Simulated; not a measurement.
# Sc2CCl2: the cell at several levels of theory

One table from this session's results is given with a row withheld; the runs are named, their logs left out.

Code: an electronic-structure code. PAW datasets, plane waves, zero pressure. The calculation is spin-unpolarised, and the structure need not be a phase that has been made.

## The structure to begin with

In-plane lattice: a = 3.474 Å, b = 3.474 Å, γ = 120.0°; thickness between the outer nuclei 4.70 Å. Near C stand 6 Sc at 2.36 Å; near Sc stand 3 Cl at 2.29 Å and 3 C at 2.36 Å; near Cl stand 3 Sc at 2.29 Å.

Structure file:

```
C Sc Cl
1.0
     3.47429    0.00000    0.00000
    -1.73715    3.00883    0.00000
     0.00000    0.00000   20.00000
C Sc Cl
1 2 2
Direct
  0.00000 0.00000 0.50000
  0.33333 0.66667 0.56250
  0.66667 0.33333 0.43750
  0.66667 0.33333 0.61750
  0.33333 0.66667 0.38250
```
Periodic in the plane only; c spans the vacuum.

The first run:

The input, input.yaml:

```yaml
crystal:
  lattice:
    - [3.47429214, 0.0, 0.0]
    - [-1.73714607, 3.0088252534, 0.0]
    - [0.0, 0.0, 20.0]
  atoms:
    - { symbol: C, position: [0.0, 0.0, 0.5] }
    - { symbol: Sc, position: [0.3333333333, 0.6666666667, 0.5625] }
    - { symbol: Sc, position: [0.6666666667, 0.3333333333, 0.4375] }
    - { symbol: Cl, position: [0.6666666667, 0.3333333333, 0.6175] }
    - { symbol: Cl, position: [0.3333333333, 0.6666666667, 0.3825] }
  periodic: [true, true, false]
kpoints:
  mp_grid: { grid: [12, 12, 1] }
hamiltonian:
  xc: pbe
scf:
  occupations: { method: fermi_dirac, width: 0.02 }
relax:
  f_tol: 0.005
  cell: {}
```

The run is started by

```console
$ dft run input.yaml --threads 4 --pin off --max-ram 5529MiB --backend cpu --events-out ev --progress --plain --runs-dir out
```

Among the steps run: Relaxing with PBE; r2SCAN: cell and atoms; Relaxing with PBEsol; LDA: cell and atoms.

One of the session's tables, all rows but one given; the rest of the session is left out.

It belongs to the step «The cells side by side». 

```
 level  a (Å)  area (Å²/atom)
   PBE  3.446           2.057
r2SCAN  3.438           2.048
PBEsol      ?               ?
   LDA  3.365           1.961
```

Estimate the missing values for PBEsol.

As computed: a (Å): 3.401; area (Å²/atom): 2.004. In the column «a (Å)» it lies between LDA (3.365) and r2SCAN (3.438).

The first relaxation changed the area by -1.6 % from the start. The area runs from LDA (least) to PBE (most), a spread of 4.9 %, or 2.4 % in length if all axes shared it alike.

Limits of these values: Warnings in the runs' records: slab cell height set.

Wall time of the runs with 5 atoms in the input: PBE relaxation, 24 s; LDA relaxation, 32 s; PBEsol relaxation, 47 s; r2SCAN relaxation, 68 s. They ran on 4 threads of AMD EPYC (Zen 3) or Arm Neoverse V1. The times give a sense of scale, and aren't a controlled comparison. The hosts were shared with other jobs. The program was a development build.
